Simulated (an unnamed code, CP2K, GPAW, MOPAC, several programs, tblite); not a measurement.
## What each method gives for MgGeSb₂ (ordering on zincblende)

MgGeSb₂, ordered on the zincblende lattice (R3m) with 4 atoms a cell, relaxed with r2SCAN in the unnamed code, was computed with several methods. It is trigonal, R3m (No. 160); conventional cell a = 4.474 Å, c = 22.114 Å, 31.94 Å³ an atom. Around Mg lie 4 Sb at 2.71–2.90 Å; around Ge lie 4 Sb at 2.59–2.79 Å; around Sb lie 1 Ge at 2.59 Å and 3 Mg at 2.71 Å; around Sb lie 3 Ge at 2.79 Å and 1 Mg at 2.90 Å. All values are calculated for a non-magnetic cell, which may be hypothetical.

```
Mg Ge Sb
1.0
     2.23683    1.29143    7.37130
    -2.23683    1.29143    7.37130
     0.00000   -2.58287    7.37130
Mg Ge Sb
1 1 2
Direct
  0.00585 0.00585 0.00585
  0.49325 0.49325 0.49325
  0.37635 0.37635 0.37635
  0.87455 0.87455 0.87455
```

Gaps and times are for a single point on this cell; volume and bulk modulus come from each method's own relaxation or energy curve at fixed shape, which is too stiff where a cell has free coordinates or axes. Times are rough, from shared hosts (Arm Neoverse V1), and each method has its own mesh and cell size. A double dagger marks a value from a curve with shape and coordinates held. PM7 (MOPAC): levels, charges or heat of formation failed a check of plausibility, so no values are given. A star marks a curve whose lowest point is an end point. PM7 (MOPAC), GFN1-xTB (tblite) treat a cluster of cells at its zone centre, which samples few k points: where these miss a band edge, the gap comes out too large for that reason alone. Gaps from k meshes are read at a limited set of points (mesh, symmetry points, PBE's band edges), so each method's own least gap may be somewhat smaller. xTB and the PM methods were fitted mostly to molecules, and can miss a solid's gap by electronvolts. Minimal bases can be far off for gaps. d marks a direct gap, i an indirect one (no mark: not told apart), a dash a value that wasn't computed or didn't pass its checks.

| method | kind | gap (eV) | own volume (Å³/atom) | bulk modulus (GPa) | atoms computed | processor time |
| --- | --- | --- | --- | --- | --- | --- |
| light PBE (260 eV and a coarse mesh) | light plane-wave | overlap 0.54 | – | – | 4 | 5 s |
| PBE/single zeta (GPAW) | small basis | overlap 0.42 | – | – | 4 | – |
| PBE | semilocal | overlap 0.57 | 32.91 | 37‡ | 4 | 17 s |
| GFN1-xTB (tblite) | tight binding | 0 | 28.94*‡ | 63*‡ | 108 | – |
| PM7 (MOPAC) | semi-empirical | – | – | – | 108 | – |
| r2SCAN | semilocal | overlap 0.47 | 31.94 | 42‡ | 4 | 36 s |
| PBE/SZV (CP2K) | small basis | overlap 0.16 | – | – | 4 | – |
| PBE/DZVP (CP2K) | small basis | overlap 0.62 | – | – | 4 | – |

Volumes against r2SCAN's: PBE +3.0 %.

Runs without a result: GFN2-xTB (tblite) (single point), PM6 (MOPAC) (single point, out of time).

With PBE and r2SCAN the bands overlap or touch, or nearly. Semilocal functionals can close a real gap, so this doesn't show a metal; small gaps of other methods may in turn close between the points read or with spin-orbit coupling, and the solid may be a semimetal.

Spin-orbit coupling is left out, which matters wherever the heavy atoms make up the band edges.
